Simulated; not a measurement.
input.yaml

```yaml
crystal:
  lattice:
    - [21.8, 0.0, 0.0]
    - [0.0, 10.1, 0.0]
    - [0.0, 0.0, 4.6766294897]
  atoms:
    - { symbol: In, position: [0.3445184398, 0.4621100961, 0.5] }
    - { symbol: In, position: [0.5303019233, 0.4621100961, 0.0] }
    - { symbol: In, position: [0.7160854069, 0.4621100961, 0.5] }
    - { symbol: Sb, position: [0.2825906119, 0.5378899039, 0.0] }
    - { symbol: Sb, position: [0.4683740955, 0.5378899039, 0.5] }
    - { symbol: Sb, position: [0.6541575791, 0.5378899039, 0.0] }
    - { symbol: H, position: [0.7928763149, 0.5090938225, 0.5] }
    - { symbol: H, position: [0.2071236851, 0.4917162417, 0.0] }
basis:
  ecutwfc: 420
kpoints:
  mp_grid: { grid: [1, 1, 12] }
hamiltonian:
  xc: pbe
scf:
  occupations: { method: gaussian, width: 0.05 }
output:
  forces: true
  stress: true
  eigenvalues: true
  populations: true
  write_density: true
  write_potential: true
  elf: true
  volumetric_format: npy
relax:
  adjacent_minimum: "off"
  f_tol: 0.02
  max_steps: 45
  cell: { fix: [a, b, alpha, beta, gamma], stress_tol: 0.03 }
```

Run as
```bash
dft run input.yaml --threads 4 --pin off --max-ram 11264MiB --backend cpu --events-out ev --progress --plain --runs-dir out
```

All numbers below come from DFT PBE, scalar-relativistic, plane waves, PAW.

Abridged output:

```
Pseudopotentials: kind: paw
Pseudopotential: In, paw, valence charge 13, recommended cutoff 420 eV (normal)
Pseudopotential: Sb, paw, valence charge 15, recommended cutoff 420 eV (normal)
Pseudopotential: H, paw, valence charge 1, recommended cutoff 420 eV (normal)
Functional definition: PBE
Crystal: 8 atoms, lattice volume = 1029.700 Å³
Basis set: ecut = 420 eV, 20083 PW (Γ), exchange–correlation on 300×144×64 points (8 copies of the dense FFT grid, shifted against one another)
Bands: 52, of which v1, the nominal top of the filled ones, is band 43 counted from 1 (42 counted from 0)
Symmetry: 2 space group operations
Space group: Pm (ITA 6), of the structure as read, at distance tolerance 1.0e-4 Å
k-points: 7 of 12
Initial density: superposition of atomic densities (neutral atoms: chi_scale 0, normalization atom), corrected by the library's trained network
Initial wavefunctions: pseudopotential atomic-orbital guess
Functional: x = pbe(κ = 0.804, μ = 0.21951497), c = pbe(β = 0.06672455)
SCF iter   1: F=—  HF=-36276.006953 eV  |F-HF|=—  |Δ(HF+E_count)|=         —  Δρ=1.49e-3  dr2=7.09e-2  ethr=1.77e-3  ⟨swp⟩=12.3  Hψ=1775  notcnv=0
SCF iter   2: F=—  HF=-36276.003494 eV  |F-HF|=—  |Δ(HF+E_count)|=   3.46e-3  Δρ=8.20e-4  dr2=2.33e-2  ethr=8.25e-5  ⟨swp⟩=3.1  Hψ=892  notcnv=0  defer=23
SCF iter   3: F=—  HF=-36276.002001 eV  |F-HF|=—  |Δ(HF+E_count)|=   1.49e-3  Δρ=4.23e-4  dr2=4.20e-3  ethr=2.71e-5  ⟨swp⟩=2.3  Hψ=481  notcnv=0  defer=23
SCF iter   4: F=—  HF=-36276.004215 eV  |F-HF|=—  |Δ(HF+E_count)|=   2.21e-3  Δρ=2.23e-4  dr2=2.74e-3  ethr=4.89e-6  ⟨swp⟩=2.7  Hψ=619  notcnv=0  defer=23
SCF iter   5: F=—  HF=-36276.004271 eV  |F-HF|=—  |Δ(HF+E_count)|=   5.61e-5  Δρ=8.18e-5  dr2=8.98e-5  ethr=3.18e-6  ⟨swp⟩=2.0  Hψ=422  notcnv=0  defer=23
SCF iter   6: F=—  HF=-36276.004421 eV  |F-HF|=—  |Δ(HF+E_count)|=   1.50e-4  Δρ=2.82e-5  dr2=2.35e-5  ethr=1.04e-7  ⟨swp⟩=2.0  Hψ=651  notcnv=0  defer=23
SCF iter   7: F=—  HF=-36276.004434 eV  |F-HF|=—  |Δ(HF+E_count)|=   1.33e-5  Δρ=1.53e-5  dr2=1.34e-5  ethr=2.73e-8  ⟨swp⟩=2.0  Hψ=416  notcnv=0  defer=23
SCF iter   8: F=—  HF=-36276.004433 eV  |F-HF|=—  |Δ(HF+E_count)|=   1.17e-6  Δρ=7.43e-6  dr2=5.21e-7  ethr=1.55e-8  ⟨swp⟩=2.0  Hψ=392  notcnv=0  defer=23
SCF iter   9: F=—  HF=-36276.004435 eV  |F-HF|=—  |Δ(HF+E_count)|=   1.98e-6  Δρ=2.33e-6  dr2=1.02e-7  ethr=1.16e-10  ⟨swp⟩=23.0  Hψ=3164  notcnv=0
SCF iter  10: F=-36276.004435 eV  HF=-36276.004435 eV  |F-HF|=1.31e-8  |Δ(HF+E_count)|=   1.03e-7  Δρ=7.68e-7  dr2=1.11e-8  ethr=1.16e-10  ⟨swp⟩=12.9  Hψ=2575  notcnv=0
SCF 1 converged in 10 iterations: F = -36276.004435 eV  dr2 = 1.11e-8
relax step   1: F+E_penalty+E_count = -36276.00443533 eV  Δ(F+E_penalty+E_count) = +0.000e0 eV  max|allowed force component| = 5.376e-1 eV/Å  Δτ_max = 0.0000 Å  P = -0.037 GPa  Ω = 1029.700 Å³  fix = [a, b, alpha, beta, gamma]  reactions: a -0.056, b +0.021 GPa; gamma -0.049 GPa/rad (10 SCF iters, dr2 threshold 1.00e-7 eV, accepted)
Crystal: 8 atoms, lattice volume = 1029.134 Å³
Initial density: handed on by an earlier stage of this run
Initial wavefunctions: those handed on with the density
SCF iter   1: F=—  HF=-36276.193170 eV  |F-HF|=—  |Δ(HF+E_count)|=         —  Δρ=3.53e-3  dr2=1.30e-1  ethr=1.50e-4  ⟨swp⟩=2.0  Hψ=1791  notcnv=0
SCF iter   2: F=—  HF=-36276.174004 eV  |F-HF|=—  |Δ(HF+E_count)|=   1.92e-2  Δρ=1.82e-3  dr2=5.51e-2  ethr=1.50e-4  ⟨swp⟩=5.1  Hψ=579  notcnv=0
SCF iter   3: F=—  HF=-36276.173279 eV  |F-HF|=—  |Δ(HF+E_count)|=   7.26e-4  Δρ=9.82e-4  dr2=4.15e-2  ethr=6.41e-5  ⟨swp⟩=3.0  Hψ=544  notcnv=0  defer=23
SCF iter   4: F=—  HF=-36276.166423 eV  |F-HF|=—  |Δ(HF+E_count)|=   6.86e-3  Δρ=2.30e-4  dr2=6.17e-4  ethr=4.83e-5  ⟨swp⟩=2.0  Hψ=421  notcnv=0  defer=23
SCF iter   5: F=—  HF=-36276.166579 eV  |F-HF|=—  |Δ(HF+E_count)|=   1.56e-4  Δρ=9.31e-5  dr2=2.10e-4  ethr=7.17e-7  ⟨swp⟩=2.4  Hψ=565  notcnv=0  defer=23
SCF iter   6: F=—  HF=-36276.166580 eV  |F-HF|=—  |Δ(HF+E_count)|=   6.68e-7  Δρ=4.10e-5  dr2=4.97e-5  ethr=2.44e-7  ⟨swp⟩=2.0  Hψ=393  notcnv=0  defer=23
SCF iter   7: F=—  HF=-36276.166580 eV  |F-HF|=—  |Δ(HF+E_count)|=   6.76e-9  Δρ=1.75e-5  dr2=4.12e-6  ethr=5.78e-8  ⟨swp⟩=2.0  Hψ=392  notcnv=0  defer=23
SCF iter   8: F=-36276.166582 eV  HF=-36276.166582 eV  |F-HF|=1.72e-7  |Δ(HF+E_count)|=   1.89e-6  Δρ=4.96e-6  dr2=3.02e-7  ethr=9.30e-10  ⟨swp⟩=21.1  Hψ=3345  notcnv=0
SCF 2 converged in 8 iterations: F = -36276.166582 eV  dr2 = 3.02e-7
relax step   2: F+E_penalty+E_count = -36276.16658210 eV  Δ(F+E_penalty+E_count) = -1.621e-1 eV  max|allowed force component| = 5.053e-1 eV/Å  Δτ_max = 0.1948 Å  P = -0.088 GPa  Ω = 1029.134 Å³  energy of the carried Pulay correction = +3.537e-5 eV  fix = [a, b, alpha, beta, gamma]  reactions: a -0.224, b -0.018 GPa; gamma +0.088 GPa/rad (8 SCF iters, dr2 threshold 8.00e-7 eV, accepted)
Crystal: 8 atoms, lattice volume = 1027.675 Å³
Basis set: ecut = 420 eV, 20051 PW (Γ), exchange–correlation on 300×144×64 points (8 copies of the dense FFT grid, shifted against one another)
SCF iter   1: F=—  HF=-36276.234462 eV  |F-HF|=—  |Δ(HF+E_count)|=         —  Δρ=2.43e-3  dr2=5.44e-2  ethr=6.25e-5  ⟨swp⟩=1.9  Hψ=1682  notcnv=0
SCF iter   2: F=—  HF=-36276.223511 eV  |F-HF|=—  |Δ(HF+E_count)|=   1.10e-2  Δρ=1.11e-3  dr2=1.07e-2  ethr=6.25e-5  ⟨swp⟩=2.9  Hψ=502  notcnv=0
SCF iter   3: F=—  HF=-36276.223618 eV  |F-HF|=—  |Δ(HF+E_count)|=   1.07e-4  Δρ=4.14e-4  dr2=8.59e-3  ethr=1.25e-5  ⟨swp⟩=3.1  Hψ=643  notcnv=0
SCF iter   4: F=—  HF=-36276.221962 eV  |F-HF|=—  |Δ(HF+E_count)|=   1.66e-3  Δρ=1.10e-4  dr2=4.53e-4  ethr=9.98e-6  ⟨swp⟩=2.4  Hψ=428  notcnv=0
SCF iter   5: F=—  HF=-36276.221960 eV  |F-HF|=—  |Δ(HF+E_count)|=   2.08e-6  Δρ=5.55e-5  dr2=4.58e-5  ethr=5.27e-7  ⟨swp⟩=2.0  Hψ=445  notcnv=0
SCF iter   6: F=—  HF=-36276.221964 eV  |F-HF|=—  |Δ(HF+E_count)|=   3.52e-6  Δρ=2.06e-5  dr2=4.50e-6  ethr=5.33e-8  ⟨swp⟩=2.0  Hψ=408  notcnv=0
SCF iter   7: F=—  HF=-36276.221966 eV  |F-HF|=—  |Δ(HF+E_count)|=   2.39e-6  Δρ=6.16e-6  dr2=2.02e-6  ethr=9.30e-10  ⟨swp⟩=18.1  Hψ=3288  notcnv=0
SCF iter   8: F=-36276.221966 eV  HF=-36276.221966 eV  |F-HF|=3.11e-8  |Δ(HF+E_count)|=   1.71e-7  Δρ=2.48e-6  dr2=1.24e-7  ethr=9.30e-10  ⟨swp⟩=10.4  Hψ=2693  notcnv=0
SCF 3 converged in 8 iterations: F = -36276.221966 eV  dr2 = 1.24e-7
relax step   3: F+E_penalty+E_count = -36276.22196586 eV  Δ(F+E_penalty+E_count) = -5.538e-2 eV  max|allowed force component| = 1.002e-1 eV/Å  Δτ_max = 0.1645 Å  P = +0.001 GPa  Ω = 1027.675 Å³  energy of the carried Pulay correction = +1.267e-4 eV  fix = [a, b, alpha, beta, gamma]  reactions: a +0.029, b +0.022 GPa; gamma -0.004 GPa/rad (8 SCF iters, dr2 threshold 8.00e-7 eV, accepted)
Crystal: 8 atoms, lattice volume = 1024.923 Å³
Basis set: ecut = 420 eV, 20023 PW (Γ), exchange–correlation on 300×144×64 points (8 copies of the dense FFT grid, shifted against one another)
SCF iter   1: F=—  HF=-36276.292590 eV  |F-HF|=—  |Δ(HF+E_count)|=         —  Δρ=3.34e-3  dr2=9.62e-2  ethr=1.13e-4  ⟨swp⟩=2.0  Hψ=1695  notcnv=0
SCF iter   2: F=—  HF=-36276.273896 eV  |F-HF|=—  |Δ(HF+E_count)|=   1.87e-2  Δρ=1.48e-3  dr2=1.84e-2  ethr=1.12e-4  ⟨swp⟩=2.7  Hψ=501  notcnv=0
   ...
Crystal: 8 atoms, lattice volume = 1004.355 Å³
SCF iter   1: F=—  HF=-36276.842635 eV  |F-HF|=—  |Δ(HF+E_count)|=         —  Δρ=3.40e-3  dr2=1.10e-1  ethr=1.24e-4  ⟨swp⟩=1.7  Hψ=1684  notcnv=0
SCF iter   2: F=—  HF=-36276.823185 eV  |F-HF|=—  |Δ(HF+E_count)|=   1.94e-2  Δρ=1.41e-3  dr2=2.93e-2  ethr=1.24e-4  ⟨swp⟩=3.3  Hψ=680  notcnv=0
SCF iter   3: F=—  HF=-36276.823473 eV  |F-HF|=—  |Δ(HF+E_count)|=   2.88e-4  Δρ=9.04e-4  dr2=2.98e-2  ethr=3.41e-5  ⟨swp⟩=4.1  Hψ=764  notcnv=0
SCF iter   4: F=—  HF=-36276.819145 eV  |F-HF|=—  |Δ(HF+E_count)|=   4.33e-3  Δρ=2.83e-4  dr2=1.87e-3  ethr=3.41e-5  ⟨swp⟩=3.0  Hψ=488  notcnv=0
SCF iter   5: F=—  HF=-36276.818988 eV  |F-HF|=—  |Δ(HF+E_count)|=   1.57e-4  Δρ=9.66e-5  dr2=2.02e-4  ethr=2.17e-6  ⟨swp⟩=2.0  Hψ=431  notcnv=0
SCF iter   6: F=—  HF=-36276.819041 eV  |F-HF|=—  |Δ(HF+E_count)|=   5.30e-5  Δρ=3.87e-5  dr2=1.54e-5  ethr=2.34e-7  ⟨swp⟩=2.0  Hψ=415  notcnv=0
SCF iter   7: F=—  HF=-36276.819047 eV  |F-HF|=—  |Δ(HF+E_count)|=   5.81e-6  Δρ=1.25e-5  dr2=2.35e-6  ethr=1.80e-8  ⟨swp⟩=2.0  Hψ=438  notcnv=0
SCF iter   8: F=-36276.819047 eV  HF=-36276.819048 eV  |F-HF|=2.57e-7  |Δ(HF+E_count)|=   8.28e-7  Δρ=4.27e-6  dr2=4.80e-7  ethr=9.30e-10  ⟨swp⟩=16.7  Hψ=3119  notcnv=0
SCF 42 converged in 8 iterations: F = -36276.819047 eV  dr2 = 4.80e-7
relax step  42: F+E_penalty+E_count = -36276.81904725 eV  Δ(F+E_penalty+E_count) = -3.086e-2 eV  max|allowed force component| = 1.873e-1 eV/Å  Δτ_max = 0.1950 Å  P = -0.054 GPa  Ω = 1004.355 Å³  energy of the carried Pulay correction = +1.604e-3 eV  fix = [a, b, alpha, beta, gamma]  reactions: a -0.099, b -0.054 GPa; gamma +0.039 GPa/rad (8 SCF iters, dr2 threshold 8.00e-7 eV, accepted)
Crystal: 8 atoms, lattice volume = 1006.280 Å³
SCF iter   1: F=—  HF=-36276.901386 eV  |F-HF|=—  |Δ(HF+E_count)|=         —  Δρ=3.66e-3  dr2=1.27e-1  ethr=1.44e-4  ⟨swp⟩=1.6  Hψ=1728  notcnv=0
SCF iter   2: F=—  HF=-36276.878937 eV  |F-HF|=—  |Δ(HF+E_count)|=   2.24e-2  Δρ=1.52e-3  dr2=3.52e-2  ethr=1.44e-4  ⟨swp⟩=3.4  Hψ=682  notcnv=0
SCF iter   3: F=—  HF=-36276.879947 eV  |F-HF|=—  |Δ(HF+E_count)|=   1.01e-3  Δρ=1.01e-3  dr2=4.08e-2  ethr=4.10e-5  ⟨swp⟩=4.3  Hψ=771  notcnv=0
SCF iter   4: F=—  HF=-36276.874034 eV  |F-HF|=—  |Δ(HF+E_count)|=   5.91e-3  Δρ=3.18e-4  dr2=2.20e-3  ethr=4.10e-5  ⟨swp⟩=3.0  Hψ=494  notcnv=0  defer=6
SCF iter   5: F=—  HF=-36276.873882 eV  |F-HF|=—  |Δ(HF+E_count)|=   1.52e-4  Δρ=1.07e-4  dr2=2.61e-4  ethr=2.56e-6  ⟨swp⟩=2.1  Hψ=403  notcnv=0  defer=6
SCF iter   6: F=—  HF=-36276.873921 eV  |F-HF|=—  |Δ(HF+E_count)|=   3.91e-5  Δρ=4.28e-5  dr2=1.79e-5  ethr=3.03e-7  ⟨swp⟩=2.0  Hψ=418  notcnv=0  defer=6
SCF iter   7: F=—  HF=-36276.873928 eV  |F-HF|=—  |Δ(HF+E_count)|=   7.30e-6  Δρ=1.33e-5  dr2=2.19e-6  ethr=2.08e-8  ⟨swp⟩=2.0  Hψ=437  notcnv=0  defer=6
SCF iter   8: F=-36276.873929 eV  HF=-36276.873929 eV  |F-HF|=2.50e-7  |Δ(HF+E_count)|=   1.15e-6  Δρ=4.02e-6  dr2=4.39e-7  ethr=9.30e-10  ⟨swp⟩=17.6  Hψ=3134  notcnv=0
SCF 43 converged in 8 iterations: F = -36276.873929 eV  dr2 = 4.39e-7
relax step  43: F+E_penalty+E_count = -36276.87392898 eV  Δ(F+E_penalty+E_count) = -5.488e-2 eV  max|allowed force component| = 2.536e-1 eV/Å  Δτ_max = 0.1953 Å  P = -0.078 GPa  Ω = 1006.280 Å³  energy of the carried Pulay correction = +1.481e-3 eV  fix = [a, b, alpha, beta, gamma]  reactions: a -0.141, b -0.068 GPa; gamma +0.031 GPa/rad (8 SCF iters, dr2 threshold 8.00e-7 eV, accepted)
Crystal: 8 atoms, lattice volume = 1012.256 Å³
Basis set: ecut = 420 eV, 19807 PW (Γ), exchange–correlation on 300×144×64 points (8 copies of the dense FFT grid, shifted against one another)
SCF iter   1: F=—  HF=-36276.937959 eV  |F-HF|=—  |Δ(HF+E_count)|=         —  Δρ=2.42e-3  dr2=5.26e-2  ethr=6.11e-5  ⟨swp⟩=2.6  Hψ=1977  notcnv=0
SCF iter   2: F=—  HF=-36276.928144 eV  |F-HF|=—  |Δ(HF+E_count)|=   9.82e-3  Δρ=1.07e-3  dr2=1.04e-2  ethr=6.11e-5  ⟨swp⟩=2.7  Hψ=561  notcnv=0
SCF iter   3: F=—  HF=-36276.929198 eV  |F-HF|=—  |Δ(HF+E_count)|=   1.05e-3  Δρ=5.57e-4  dr2=1.46e-2  ethr=1.21e-5  ⟨swp⟩=2.9  Hψ=644  notcnv=0
SCF iter   4: F=—  HF=-36276.927109 eV  |F-HF|=—  |Δ(HF+E_count)|=   2.09e-3  Δρ=1.83e-4  dr2=1.20e-3  ethr=1.21e-5  ⟨swp⟩=2.4  Hψ=423  notcnv=0
SCF iter   5: F=—  HF=-36276.926971 eV  |F-HF|=—  |Δ(HF+E_count)|=   1.38e-4  Δρ=6.40e-5  dr2=6.51e-5  ethr=1.40e-6  ⟨swp⟩=1.9  Hψ=397  notcnv=0
SCF iter   6: F=—  HF=-36276.927038 eV  |F-HF|=—  |Δ(HF+E_count)|=   6.72e-5  Δρ=2.73e-5  dr2=7.14e-6  ethr=7.57e-8  ⟨swp⟩=2.0  Hψ=452  notcnv=0
SCF iter   7: F=—  HF=-36276.927041 eV  |F-HF|=—  |Δ(HF+E_count)|=   2.97e-6  Δρ=8.11e-6  dr2=1.28e-6  ethr=8.31e-9  ⟨swp⟩=2.0  Hψ=436  notcnv=0
SCF iter   8: F=-36276.927042 eV  HF=-36276.927042 eV  |F-HF|=5.99e-8  |Δ(HF+E_count)|=   2.55e-7  Δρ=2.99e-6  dr2=1.86e-7  ethr=9.30e-10  ⟨swp⟩=15.7  Hψ=2966  notcnv=0
SCF 44 converged in 8 iterations: F = -36276.927042 eV  dr2 = 1.86e-7
relax step  44: F+E_penalty+E_count = -36276.92704156 eV  Δ(F+E_penalty+E_count) = -5.311e-2 eV  max|allowed force component| = 2.363e-1 eV/Å  Δτ_max = 0.1126 Å  P = -0.060 GPa  Ω = 1012.256 Å³  energy of the carried Pulay correction = +1.100e-3 eV  fix = [a, b, alpha, beta, gamma]  reactions: a -0.101, b -0.039 GPa; gamma +0.006 GPa/rad (8 SCF iters, dr2 threshold 8.00e-7 eV, accepted)
Crystal: 8 atoms, lattice volume = 1015.586 Å³
Basis set: ecut = 420 eV, 19859 PW (Γ), exchange–correlation on 300×144×64 points (8 copies of the dense FFT grid, shifted against one another)
SCF iter   1: F=—  HF=-36277.029349 eV  |F-HF|=—  |Δ(HF+E_count)|=         —  Δρ=3.60e-3  dr2=1.56e-1  ethr=1.79e-4  ⟨swp⟩=2.1  Hψ=1725  notcnv=0
SCF iter   2: F=—  HF=-36277.003832 eV  |F-HF|=—  |Δ(HF+E_count)|=   2.55e-2  Δρ=1.55e-3  dr2=7.40e-2  ethr=1.79e-4  ⟨swp⟩=5.1  Hψ=648  notcnv=0
SCF iter   3: F=—  HF=-36277.001681 eV  |F-HF|=—  |Δ(HF+E_count)|=   2.15e-3  Δρ=1.17e-3  dr2=6.26e-2  ethr=8.60e-5  ⟨swp⟩=3.9  Hψ=546  notcnv=0  defer=10
SCF iter   4: F=—  HF=-36276.992509 eV  |F-HF|=—  |Δ(HF+E_count)|=   9.17e-3  Δρ=3.68e-4  dr2=1.20e-3  ethr=7.28e-5  ⟨swp⟩=3.0  Hψ=439  notcnv=0  defer=25
SCF iter   5: F=—  HF=-36276.992580 eV  |F-HF|=—  |Δ(HF+E_count)|=   7.08e-5  Δρ=8.88e-5  dr2=2.11e-4  ethr=1.39e-6  ⟨swp⟩=2.1  Hψ=503  notcnv=0  defer=25
SCF iter   6: F=—  HF=-36276.992562 eV  |F-HF|=—  |Δ(HF+E_count)|=   1.78e-5  Δρ=4.26e-5  dr2=2.33e-5  ethr=2.46e-7  ⟨swp⟩=2.0  Hψ=413  notcnv=0  defer=25
SCF iter   7: F=—  HF=-36276.992556 eV  |F-HF|=—  |Δ(HF+E_count)|=   5.63e-6  Δρ=1.42e-5  dr2=2.27e-6  ethr=2.71e-8  ⟨swp⟩=2.0  Hψ=410  notcnv=0  defer=25
SCF iter   8: F=—  HF=-36276.992613 eV  |F-HF|=—  |Δ(HF+E_count)|=   5.61e-5  Δρ=4.25e-6  dr2=4.38e-7  ethr=2.63e-9  ⟨swp⟩=2.4  Hψ=511  notcnv=0  defer=25
SCF iter   9: F=—  HF=-36276.992613 eV  |F-HF|=—  |Δ(HF+E_count)|=   4.05e-8  Δρ=1.84e-6  dr2=3.91e-8  ethr=5.10e-10  ⟨swp⟩=2.1  Hψ=437  notcnv=0  defer=25
SCF iter  10: F=—  HF=-36276.992613 eV  |F-HF|=—  |Δ(HF+E_count)|=   2.51e-8  Δρ=6.80e-7  dr2=4.29e-9  ethr=4.55e-11  ⟨swp⟩=2.0  Hψ=442  notcnv=0  defer=25
SCF iter  11: F=—  HF=-36276.992613 eV  |F-HF|=—  |Δ(HF+E_count)|=   3.91e-9  Δρ=1.71e-7  dr2=3.96e-10  ethr=4.99e-12  ⟨swp⟩=2.3  Hψ=515  notcnv=0  defer=25
SCF iter  12: F=—  HF=-36276.992613 eV  |F-HF|=—  |Δ(HF+E_count)|=  2.98e-10  Δρ=5.95e-8  dr2=5.00e-11  ethr=1.00e-12  ⟨swp⟩=2.0  Hψ=402  notcnv=0  defer=25
SCF iter  13: F=-36276.992613 eV  HF=-36276.992613 eV  |F-HF|=2.18e-11  |Δ(HF+E_count)|=  2.18e-11  Δρ=2.24e-8  dr2=1.33e-11  ethr=1.00e-12  ⟨swp⟩=16.1  Hψ=1984  notcnv=0
SCF 45 converged in 13 iterations: F = -36276.992613 eV  dr2 = 1.33e-11
relax step  45: F+E_penalty+E_count = -36276.99261258 eV  Δ(F+E_penalty+E_count) = -6.557e-2 eV  max|allowed force component| = 7.623e-2 eV/Å  Δτ_max = 0.1971 Å  P = -0.065 GPa  Ω = 1015.586 Å³  energy of the carried Pulay correction = +8.882e-4 eV  fix = [a, b, alpha, beta, gamma]  reactions: a -0.080, b -0.038 GPa; gamma +0.048 GPa/rad (13 SCF iters, accepted)
Step failed. What follows is not a result of the run: it is the report of the last solve that finished, which converged after 13 SCF iterations.
Free energy (F): -36276.992613 eV
Harris-Foulkes:  -36276.992613 eV  (|F-HF|=2.18e-11)
Internal energy: -36276.992613 eV  (E = F + TS)
E sigma→0 (E₀):  -36276.992613 eV
Fermi energy:    -1.816427 eV
--- Per-component energies (eV) ---
  E_band       = -1570.665728
  E_kinetic    = 1369.091052
  E_local      = -38959.415985  (includes V_loc(G=0)·N_el)
  E_nonlocal   = 2189.615968
  E_hartree    = 18412.624710
  E_xc         = -1074.824489
  E_vxc        = -603.350585  (∫ρ·V_xc dr)
  E_paw        = -26189.707314  (= ΣΔE_a)
  E_vpaw       = -2391.853578  (= ΣTr[D̂ρ^β])
  E_aug_tail   = -0.002090  (compensation charges beyond the density's cutoff)
  E_ewald      = 7975.625535
  E_smearing   =  0.000000  (= −TS)
--- Forces (eV/Å), atoms counted from 1 ---
  atom   1  In     0.03633413    -0.00847261     0.00000000
  atom   2  In     0.00355154     0.05705883     0.00000000
  atom   3  In    -0.05269488    -0.01935100     0.00000000
  atom   4  Sb     0.07558624     0.04798080     0.00000000
  atom   5  Sb    -0.03346806    -0.03643965     0.00000000
  atom   6  Sb    -0.05745002    -0.07623393     0.00000000
  atom   7  H      0.03685181     0.04509972     0.00000000
  atom   8  H     -0.00871017    -0.00964236     0.00000000
--- Stress (GPa, compression-positive) ---
       -0.090041      -0.048158       0.000000
       -0.048158      -0.048418       0.000000
        0.000000       0.000000      -0.088356
  P = ⅓ Tr σ = -0.0756 GPa (-0.756 kbar)
--- Band table (eV; the first three rows and the last of 7) ---
  k-point 0: bands = ["-30.6199", "-30.6197", "-30.5691", "-30.5532", "-30.5410", "-30.3760", "-30.3643", "-30.3579", "-30.3318", "-30.3271", "-30.1951", "-30.1701", "-30.1324", "-30.1179", "-30.0964", "-16.9774", "-16.9012", "-16.8842", "-16.8708", "-16.8143", "-16.7279", "-16.6481", "-16.6273", "-16.5841", "-16.5724", "-16.3980", "-16.3435", "-16.3060", "-16.2717", "-16.2676", "-11.8167", "-11.2933", "-10.9191", "-7.9818", "-6.4419", "-5.8181", "-4.8928", "-3.9723", "-3.6019", "-3.0311", "-2.9200", "-2.7426", "-2.3345", "-1.2984", "-0.9930", "-0.6440", "-0.0504", "0.8170", "1.1752", "1.3380", "1.4615", "1.9189"]
  k-point 1: bands = ["-30.6198", "-30.6197", "-30.5692", "-30.5532", "-30.5410", "-30.3759", "-30.3643", "-30.3579", "-30.3318", "-30.3271", "-30.1950", "-30.1701", "-30.1323", "-30.1180", "-30.0964", "-16.9767", "-16.9016", "-16.8820", "-16.8706", "-16.8167", "-16.7257", "-16.6480", "-16.6287", "-16.5855", "-16.5729", "-16.3971", "-16.3432", "-16.3078", "-16.2731", "-16.2656", "-11.7771", "-11.2623", "-10.8907", "-7.9907", "-6.4576", "-5.8500", "-4.9375", "-4.0373", "-3.7820", "-3.1972", "-3.0275", "-2.8232", "-2.5284", "-0.9326", "-0.8537", "-0.4288", "0.1151", "0.8268", "1.1583", "1.3569", "1.5475", "1.7527"]
  k-point 2: bands = ["-30.6198", "-30.6195", "-30.5692", "-30.5532", "-30.5409", "-30.3756", "-30.3644", "-30.3580", "-30.3318", "-30.3271", "-30.1948", "-30.1702", "-30.1323", "-30.1181", "-30.0963", "-16.9749", "-16.9025", "-16.8762", "-16.8697", "-16.8226", "-16.7202", "-16.6476", "-16.6323", "-16.5918", "-16.5716", "-16.3946", "-16.3424", "-16.3127", "-16.2758", "-16.2613", "-11.6606", "-11.1735", "-10.8121", "-8.0267", "-6.5250", "-5.9940", "-5.0783", "-4.2888", "-3.8903", "-3.6390", "-3.3636", "-2.8393", "-2.6726", "-0.7687", "-0.4484", "-0.0225", "0.3794", "0.7483", "1.0449", "1.5139", "1.8060", "1.9165"]
  k-point 6: bands = ["-30.6203", "-30.6183", "-30.5695", "-30.5530", "-30.5408", "-30.3744", "-30.3649", "-30.3582", "-30.3315", "-30.3271", "-30.1940", "-30.1705", "-30.1320", "-30.1184", "-30.0959", "-16.9687", "-16.9056", "-16.8686", "-16.8560", "-16.8346", "-16.7013", "-16.6461", "-16.6412", "-16.6313", "-16.5602", "-16.3846", "-16.3365", "-16.3357", "-16.2845", "-16.2459", "-10.8427", "-10.7098", "-10.6547", "-8.4166", "-7.2880", "-7.0363", "-5.2396", "-5.0176", "-4.0166", "-3.5612", "-3.5589", "-3.5161", "-2.9072", "-1.0691", "-0.5201", "-0.2547", "-0.0973", "0.5267", "1.3792", "1.5236", "1.9601", "2.5270"]
End of that report.
Error: variable-cell relaxation did not converge after 45 steps: max|allowed force component| = 7.62e-2 eV/Å (threshold 2.0e-2), largest principal stress residual = 7.82e-2 GPa on the free part of the cell (threshold 3.0e-2). Raise `relax.max_steps` over both its present limit and 45, loosen the thresholds, or start from a cell closer to the target (`relax.cell.p_target` or `relax.cell.sigma_target`). Where this run's directory can be resumed (`checkpoint.write`), a resume goes on for up to `relax.max_steps` more
```

No converged result was reached.

It took 8.7 min on 4 threads of Intel(R) Xeon(R) Platinum 8259CL CPU @ 2.50GHz (Skylake/Cascade Lake), on a shared host, peak memory 1.8 GiB.